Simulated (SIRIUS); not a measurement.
# NbW (Fm-3m) in SIRIUS: reference runs

Reference runs on NbW: the cell as given and a disturbed copy.

Program: SIRIUS 7.10.0. These are calculated values, not measurements. Logs are shortened: lines on timing, memory, paths and dates and some standing lists are left out, and cuts for length are marked. The log counts tension as positive stress, the text compression.

### 1 Starting point

Symmetry: Fm-3m, No. 225, cubic system. The conventional cell has a = 5.347 Å, b = 5.347 Å, c = 5.347 Å, α = 90.00°, β = 90.00°, γ = 90.00°. Nb (site symmetry m-3m) has 6 W at 2.67 Å as nearest neighbours. W (site symmetry m-3m) has 6 Nb at 2.67 Å as nearest neighbours.

The cell was built by a generator and needn't be a form met in nature.

### 2 Single point, PBE

Contents of sirius.json:

```json
{
  "control": {
    "processing_unit": "cpu",
    "verbosity": 2,
    "num_bands_to_print": 22,
    "print_forces": true,
    "print_stress": true
  },
  "parameters": {
    "electronic_structure_method": "pseudopotential",
    "xc_functionals": ["XC_GGA_X_PBE", "XC_GGA_C_PBE"],
    "gk_cutoff": 9.1,
    "pw_cutoff": 18.2,
    "ngridk": [9, 9, 9],
    "shiftk": [0, 0, 0],
    "smearing": "fermi_dirac",
    "smearing_width": 0.0018374661,
    "num_bands": 22,
    "num_mag_dims": 0,
    "num_dft_iter": 100,
    "energy_tol": 1e-08,
    "density_tol": 1e-06
  },
  "iterative_solver": {
    "type": "davidson",
    "min_tolerance": 1e-09,
    "tolerance_scale": [0.1, 0.25]
  },
  "mixer": {
    "type": "anderson",
    "beta": 0.7,
    "max_history": 8
  },
  "settings": {
    "tol_ne": 1e-10,
    "pseudo_grid_cutoff": 6.5
  },
  "unit_cell": {
    "lattice_vectors": [
      [0.0, 0.707106781187, 0.707106781187],
      [0.707106781187, 0.0, 0.707106781187],
      [0.707106781187, 0.707106781187, 0.0]
    ],
    "lattice_vectors_scale": 7.1442869964,
    "atom_coordinate_units": "lattice",
    "atom_types": ["Nb", "W"],
    "atom_files": {
      "W": "W.json",
      "Nb": "Nb.json"
    },
    "atoms": {
      "Nb": [
        [0.0, 0.0, 0.0]
      ],
      "W": [
        [0.5, 0.5, 0.5]
      ]
    }
  }
}
```

Potentials or basis: PseudoDojo 0.4.1 PBE standard (scalar relativistic).

The run is started by

```console
upf_to_json W.upf
upf_to_json Nb.upf
OMP_NUM_THREADS=1 sirius.scf --input=sirius.json --output=out.json --task=0
```

What it wrote:

```text
[info] SIRIUS version : 7.10.0
[info] number of MPI ranks           : 1
[info] MPI grid                      : 1 1
[info] maximum number of OMP threads : 1
[fft] FFT context for density and potential
[fft] =====================================
[fft]   comm size                             : 1
[fft]   plane wave cutoff                     : 18.2
[fft]   grid size                             : 45 45 45   total : 91125
[fft]   grid limits                           : -22 22   -22 22   -22 22
[fft]   number of G-vectors within the cutoff : 13151
[fft]   local number of G-vectors             : 13151
[fft]   number of G-shells                    : 722
[fft] FFT context for coarse grid
[fft] =====================================
[fft]   comm size                             : 1
[fft]   plane wave cutoff                     : 18.2
[fft]   grid size                             : 45 45 45   total : 91125
[fft]   grid limits                           : -22 22   -22 22   -22 22
[fft]   number of G-vectors within the cutoff : 13151
[fft]   local number of G-vectors             : 13151
[fft]   number of G-shells                    : 722
[unit cell] lattice vectors
[unit cell]   a1 :       0.0000000000      5.0517737819      5.0517737819
[unit cell]   a2 :       5.0517737819      0.0000000000      5.0517737819
[unit cell]   a3 :       5.0517737819      5.0517737819      0.0000000000
[unit cell] reciprocal lattice vectors
[unit cell]   b1 :      -0.6218791239      0.6218791239      0.6218791239
[unit cell]   b2 :       0.6218791239     -0.6218791239      0.6218791239
[unit cell]   b3 :       0.6218791239      0.6218791239     -0.6218791239
[unit cell] unit cell volume :       257.84676058 [a.u.^3]
[unit cell] 1/sqrt(omega)    :         0.06227578
[unit cell] MT volume        :         0.00000000 ( 0.00%)
[unit cell] IT volume        :       257.84676058 (100.00%)
[unit cell] number of atom types : 2
[unit cell] type id : 0 symbol : Nb mt_radius :  16.790000 num_atoms : 1
[unit cell] type id : 1 symbol :  W mt_radius :  13.950000 num_atoms : 1
[unit cell] total number of atoms : 2
[unit cell] number of symmetry classes : 2
[unit cell] number of PAW atoms : 0
[unit cell] atom id  type id  class id             position                      vector_field
[unit cell] ------------------------------------------------------------------------------------------
[unit cell]      0        0        0      0.00000   0.00000   0.00000      0.00000   0.00000   0.00000
[unit cell]      1        1        1      0.50000   0.50000   0.50000      0.00000   0.00000   0.00000
[unit cell] atom id         position (Cartesian, a.u.)
[unit cell] ---------------------------------------------
[unit cell]      0       0.000000    0.000000    0.000000
[unit cell]      1       5.051774    5.051774    5.051774
[unit cell] class id : 0 atom id : 0
[unit cell] class id : 1 atom id : 1
[unit cell] minimum bond length:     5.051774
[unit cell] total number of pseudo wave-functions: 20
[sym] space group number   : 225
[sym] international symbol : Fm-3m
[sym] Hall symbol          : -F 4 2 3
[sym] space group transformation matrix :
[sym]   0.0000  0.5000  0.5000
[sym]   0.5000  0.0000  0.5000
[sym]   0.5000  0.5000  0.0000
[sym] space group origin shift :
[sym]   0.0000  0.0000  0.0000
[sym] number of space group operations  : 48
[sym] number of magnetic group operations : 48
[sym] metric tensor error: 0.0000e+00
[sym] rotation matrix error: 3.3307e-16
[sym] symmetry operations
[... 195 lines left out ...]
[find] Hartree energy of density residual : 7.769577689398e-01
[find] | SCF iteration   2 out of 100|
[diagonalize] iterative solver tolerance (occupied, empty): 0.000310013 0.000310013
[diagonalize] average number of iterations: 3.34286
[... levels, occupations and energy terms ...]
[find] Total energy                   :    -138.04835487 (Ha),    -276.09670975 (Ry)
[find] Free energy (E-TS)             :    -138.04870560 (Ha),    -276.09741119 (Ry)
[find] band gap (eV)                  :       0.00000000
[find] Efermi                         :       0.63963026
[find] iteration : 2, RMS : 4.884727592323e-03, energy difference : -1.914168670158e-01
[find] Hartree energy of density residual : 1.463138436548e-02
[find] | SCF iteration   3 out of 100|
[diagonalize] iterative solver tolerance (occupied, empty): 7.75033e-05 7.75033e-05
[diagonalize] average number of iterations: 3.11429
[find] Total energy                   :    -138.05188419 (Ha),    -276.10376838 (Ry)
[find] Free energy (E-TS)             :    -138.05222624 (Ha),    -276.10445249 (Ry)
[find] band gap (eV)                  :       0.00000000
[find] Efermi                         :       0.63729548
[find] iteration : 3, RMS : 5.600779376524e-04, energy difference : -3.529317508054e-03
[find] Hartree energy of density residual : 2.197925610479e-05
[find] | SCF iteration   4 out of 100|
[diagonalize] iterative solver tolerance (occupied, empty): 1.93758e-05 1.93758e-05
[... 47 lines left out ...]
[find] Free energy (E-TS)             :    -138.05231312 (Ha),    -276.10462624 (Ry)
[find] band gap (eV)                  :       0.00000000
[find] Efermi                         :       0.63855608
[find] iteration : 9, RMS : 2.132406852301e-07, energy difference : -3.974676587859e-08
[find] Hartree energy of density residual : 1.859613107204e-12
[find] | SCF iteration  10 out of 100|
[diagonalize] iterative solver tolerance (occupied, empty): 4.73043e-09 4.73043e-09
[diagonalize] average number of iterations: 3
[find] Total energy                   :    -138.05197644 (Ha),    -276.10395287 (Ry)
[find] Free energy (E-TS)             :    -138.05231313 (Ha),    -276.10462625 (Ry)
[find] band gap (eV)                  :       0.00000000
[find] Efermi                         :       0.63855661
[find] iteration : 10, RMS : 6.557804469177e-08, energy difference : -9.678871037977e-09
[find] Hartree energy of density residual : 5.170452595108e-13
[find] bands are converged : true
[find] iterative solver converged : false
[find] +------------------------------+
[find] | SCF iteration  11 out of 100|
[find] +------------------------------+
[diagonalize] iterative solver tolerance (occupied, empty): 1.18261e-09 1.18261e-09
[diagonalize] average number of iterations: 3.37143
[diagonalize] Lowest band energies
[diagonalize] ik:    0   -2.068473   -1.364952   -0.754647   -0.754647   -0.754647   -0.484893   -0.484893   -0.484893    0.382486    0.511349    0.511349    0.525234    0.525234    0.525234    0.822859    0.822859    0.822859    0.913976    0.920427    0.920427    1.074968    1.074968
[diagonalize] ik:    1   -2.068463   -1.364947   -0.754713   -0.754612   -0.754612   -0.485660   -0.485262   -0.485262    0.393027    0.518359    0.518359    0.524835    0.532129    0.532129    0.808844    0.813059    0.813059    0.884602    0.884602    0.932270    1.030090    1.108073
[diagonalize] ik:    2   -2.068437   -1.364934   -0.754880   -0.754525   -0.754525   -0.487582   -0.486193   -0.486193    0.423002    0.525478    0.538916    0.538916    0.552253    0.552253    0.773650    0.784609    0.784609    0.818737    0.818737    0.935013    0.986222    1.156724
[diagonalize] ik:    3   -2.068409   -1.364918   -0.755072   -0.754424   -0.754424   -0.489736   -0.487249   -0.487249    0.466308    0.529260    0.571325    0.571325    0.583475    0.583475    0.734098    0.740740    0.740740    0.754023    0.754023    0.841411    1.055553    1.154348
[diagonalize] ik:    4   -2.068390   -1.364908   -0.755198   -0.754359   -0.754359   -0.491125   -0.487936   -0.487936    0.506632    0.532451    0.608670    0.608670    0.618872    0.618872    0.689283    0.689283    0.707586    0.707586    0.709500    0.773264    1.116886    1.154707
[diagonalize] ...
[diagonalize] ik:   30   -2.068369   -1.364757   -0.756806   -0.756066   -0.754613   -0.489169   -0.487008   -0.486323    0.513317    0.535600    0.550713    0.569410    0.623830    0.657141    0.666404    0.701054    0.753336    0.755157    0.771854    0.812061    0.991223    1.008930
[diagonalize] ik:   31   -2.068378   -1.364796   -0.756467   -0.755629   -0.754508   -0.489593   -0.487689   -0.485785    0.500646    0.521980    0.559276    0.599044    0.625459    0.626124    0.659720    0.706046    0.728454    0.742395    0.775451    0.879778    0.990478    1.022799
[diagonalize] ik:   32   -2.068366   -1.364686   -0.757553   -0.756268   -0.755417   -0.487032   -0.486531   -0.485580    0.479865    0.508413    0.558268    0.572975    0.601165    0.688540    0.708922    0.711429    0.730635    0.784401    0.817499    0.841858    0.948471    0.983109
[diagonalize] ik:   33   -2.068364   -1.364701   -0.757499   -0.756372   -0.754956   -0.488092   -0.486219   -0.486080    0.495622    0.527902    0.560169    0.566615    0.586862    0.679429    0.717841    0.718040    0.742181    0.772472    0.789125    0.801478    0.967871    0.986881
[diagonalize] ik:   34   -2.068365   -1.364718   -0.756996   -0.756839   -0.754579   -0.488834   -0.486408   -0.485906    0.515170    0.524118    0.545046    0.559916    0.621249    0.668299    0.685496    0.712458    0.751543    0.770024    0.778630    0.812086    0.970843    0.989232
[find] Charges and magnetic moments
[find] --------------------------------------------------------------------------------
[find] total charge          : 27.000000
[find] Energy
[find] --------------------------------------------------------------------------------
[find] valence_eval_sum               :      -8.24196717
[find] <rho|V^{XC}>                   :     -21.24060517
[find] <rho|E^{XC}>                   :     -29.60124847
[find] <mag|B^{XC}>                   :       0.00000000
[find] <rho|V^{H}>                    :      38.00659925
[find] one-electron contribution      :     -25.00796124 (Ha),     -50.01592249 (Ry)
[find] hartree contribution           :      19.00329962
[find] xc contribution                :     -29.60124847
[find] ewald contribution             :    -102.44606729
[find] PAW contribution               :       0.00000000
[find] smearing (-TS)                 :      -0.00033669
[find] SCF correction                 :       0.00000094
[find] Total energy                   :    -138.05197644 (Ha),    -276.10395287 (Ry)
[find] Free energy (E-TS)             :    -138.05231313 (Ha),    -276.10462626 (Ry)
[find] band gap (eV)                  :       0.00000000
[find] Efermi                         :       0.63855660
[find] iteration : 11, RMS : 3.041457763079e-08, energy difference : -1.480970013290e-09
[find] Hartree energy of density residual : 1.884938180619e-13
[find] bands are converged : true
[find] iterative solver converged : true
[find] converged after 12 SCF iterations!
[find] Charges and magnetic moments
[find] --------------------------------------------------------------------------------
[find] total charge          : 27.000000
[find] Energy
[find] --------------------------------------------------------------------------------
[find] valence_eval_sum               :      -8.24196717
[find] <rho|V^{XC}>                   :     -21.24060517
[find] <rho|E^{XC}>                   :     -29.60124847
[find] <mag|B^{XC}>                   :       0.00000000
[find] <rho|V^{H}>                    :      38.00659925
[find] one-electron contribution      :     -25.00796124 (Ha),     -50.01592249 (Ry)
[find] hartree contribution           :      19.00329962
[find] xc contribution                :     -29.60124847
[find] ewald contribution             :    -102.44606729
[find] PAW contribution               :       0.00000000
[find] smearing (-TS)                 :      -0.00033669
[find] SCF correction                 :       0.00000094
[find] Total energy                   :    -138.05197644 (Ha),    -276.10395287 (Ry)
[find] Free energy (E-TS)             :    -138.05231313 (Ha),    -276.10462626 (Ry)
[find] band gap (eV)                  :       0.00000000
[find] Efermi                         :       0.63855660
[ground_state] === stress tensor components [kbar] ===
[ground_state] === stress_kin ===
[ground_state] -29328.391967    0.000000   -0.000000
[ground_state]     0.000000-29328.391967   -0.000000
[ground_state]    -0.000000   -0.000000-29328.391967
[ground_state] === stress_har ===
[ground_state] -7227.759401    0.000000    0.000000
[ground_state]     0.000000-7227.759401   -0.000000
[ground_state]     0.000000   -0.000000-7227.759401
[ground_state] === stress_ewald ===
[ground_state] 38964.576712   -0.000000    0.000000
[ground_state]    -0.00000038964.576712    0.000000
[ground_state]     0.000000    0.00000038964.576712
[ground_state] === stress_vloc ===
[ground_state] 19910.772774   -0.000000   -0.000000
[ground_state]    -0.00000019910.772774    0.000000
[ground_state]    -0.000000    0.00000019910.772774
[ground_state] === stress_xc ===
[ground_state] -9231.901812    0.000000   -0.000000
[ground_state]     0.000000-9231.901812   -0.000000
[ground_state]    -0.000000   -0.000000-9231.901812
[ground_state] === stress_core ===
[ground_state] 17210.451212   -0.000000   -0.000000
[ground_state]    -0.00000017210.451212    0.000000
[ground_state]    -0.000000    0.00000017210.451212
[ground_state] === stress_nonloc ===
[ground_state] -30309.458766    0.000000    0.000000
[ground_state]     0.000000-30309.458766   -0.000000
[ground_state]     0.000000   -0.000000-30309.458766
[ground_state] === stress_us_nl ===
[ground_state] -30309.458766    0.000000    0.000000
[ground_state]     0.000000-30309.458766   -0.000000
[ground_state]     0.000000   -0.000000-30309.458766
[ground_state] === stress_total ===
[ground_state]   -11.711248   -0.000000   -0.000000
[ground_state]    -0.000000  -11.711248    0.000000
[ground_state]    -0.000000    0.000000  -11.711248
[ground_state] ==== total Forces in Ha/bohr =====
[ground_state] atom:    0, force:       0.0000000      0.0000000      0.0000000
[... 14 lines left out ...]
[ground_state] atom:    0, force:       0.0000000      0.0000000      0.0000000
[ground_state] atom:    1, force:       0.0000000      0.0000000      0.0000000
[~DFT_ground_state] local op. applied: 21930
[~DFT_ground_state] evp. work count: 4093.18
[~DFT_ground_state] number of iterative solver steps: 1383
```

Wall time 76 s (1 thread of Arm Neoverse V1, shared host); peak memory 0.47 GiB.

Results:

- Free energy: -3756.5948 eV
- Pressure: 1.2 GPa
- Band gap on the k mesh: none (metal or under the smearing width)

### 3 Single point, PBE (atoms moved at random, drawn with an rms of 0.05 Å)

sirius.json, as its differences from that of step 2:

```diff
@@ -39,7 +39,6 @@
     "lattice_vectors": [
-      [0.0, 0.707106781187, 0.707106781187],
-      [0.707106781187, 0.0, 0.707106781187],
-      [0.707106781187, 0.707106781187, 0.0]
+      [0.0, 5.051773781865, 5.051773781865],
+      [5.051773781865, 0.0, 5.051773781865],
+      [5.051773781865, 5.051773781865, 0.0]
     ],
-    "lattice_vectors_scale": 7.1442869964,
     "atom_coordinate_units": "lattice",
@@ -47,4 +46,4 @@
     "atom_files": {
-      "W": "W.json",
-      "Nb": "Nb.json"
+      "Nb": "Nb.json",
+      "W": "W.json"
     },
@@ -52,6 +51,6 @@
       "Nb": [
-        [0.0, 0.0, 0.0]
+        [-0.010999, 0.001125, 0.013725]
       ],
       "W": [
-        [0.5, 0.5, 0.5]
+        [0.491234, 0.4959, 0.501494]
       ]
```

Potentials or basis: PseudoDojo 0.4.1 PBE standard (scalar relativistic).

The run is started by

```console
upf_to_json Nb.upf
upf_to_json W.upf
OMP_NUM_THREADS=1 sirius.scf --input=sirius.json --output=out.json --task=0
```

It took 12 min on 1 thread of Arm Neoverse V1, shared host; peak memory 2.9 GiB.

It converged, with:

- Free energy: -3756.5727 eV
- Pressure: 1.4 GPa
- Largest force: 0.813 eV/Å
- Band gap on the k mesh: none (metal or under the smearing width)

Forces on the atoms (eV/Å):
```
Nb  -0.697 -0.400 -0.120
W    0.697  0.400  0.120
```

Stress tensor (GPa, compression positive):
```
 1.65 -0.05 -0.02
-0.05  1.37 -0.01
-0.02 -0.01  1.25
```

Spin-orbit coupling is left out, which matters for the levels of W.
